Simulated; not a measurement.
Level of theory: DFT PBE, scalar-relativistic, plane waves, PAW. All cells share a 420 eV cutoff and Γ-centred k meshes spaced at most about 0.3 Å⁻¹ (about 0.25 or finer for metals, 2π included). No spin polarisation.

These are static total energies at zero pressure.

Question: Order these relaxed structures of ZrH₆ by energy, lowest first, with the energy over the lowest of them.
1.

```
CELL_PARAMETERS angstrom
3.38798 0.00000 0.00000
0.00000 3.38798 0.00000
0.00000 0.00000 8.41101
ATOMIC_POSITIONS crystal
Zr 0.50000 0.50000 0.50000
H 0.00000 0.50000 0.63150
H 0.50000 0.00000 0.63150
H 0.00000 0.50000 0.36850
H 0.50000 0.00000 0.36850
H 0.50000 0.50000 0.95539
H 0.50000 0.50000 0.04461
```

2.

```
CELL_PARAMETERS angstrom
3.36890 0.00000 0.00000
0.00000 3.36890 0.00000
0.00000 0.00000 3.36890
ATOMIC_POSITIONS crystal
Zr 0.50000 0.50000 0.50000
H 0.00000 0.00000 0.34881
H 0.00000 0.00000 0.65119
H 0.34881 0.00000 0.00000
H 0.65119 0.00000 0.00000
H 0.00000 0.34881 0.00000
H 0.00000 0.65119 0.00000
```

3.

```
CELL_PARAMETERS angstrom
1.97164 -2.49127 0.00000
1.97164 2.49127 0.00000
0.00000 0.00000 9.54163
ATOMIC_POSITIONS crystal
Zr 0.50000 0.50000 0.89387
H 0.84179 0.66449 0.72052
H 0.15821 0.33551 0.72052
H 0.66449 0.84179 0.72052
H 0.33551 0.15821 0.72052
H 0.09516 0.09516 0.40069
H 0.90484 0.90484 0.40069
```

Answer: 1 (0 meV/atom), 3 (250 meV/atom), 2 (498 meV/atom). Forms: cell 1 P4/mmm; cell 3 Cmm2; cell 2 Pm-3m. Counting H atoms around Zr (those within 1.25 times the shortest such distance or 1.15 times the sum of covalent radii): cell 1 has Zr 8; cell 3 has Zr 4; cell 2 has Zr 24. Cell 1 holds H–H pairs as short as in free H₂ molecules (shortest 0.75 Å); cell 3 holds H–H pairs as short as in free H₂ molecules (shortest 0.75 Å) (bonds between like non-metal atoms; other contacts aren't counted). All come from invented guesses. Even the lowest of the cells shown lies +0.03 eV/atom against the elements.

Weakly bound directions are ill-defined at this level, which has no dispersion term (P4/mmm, Cmm2), and this can change margins and order among such cells. With hydrogen, zero-point motion can shift such differences by 10 meV/atom or more. Cells relaxed within their symmetry can be saddle points. Some types were kept out of the candidates beforehand, so the set may lack a known form.
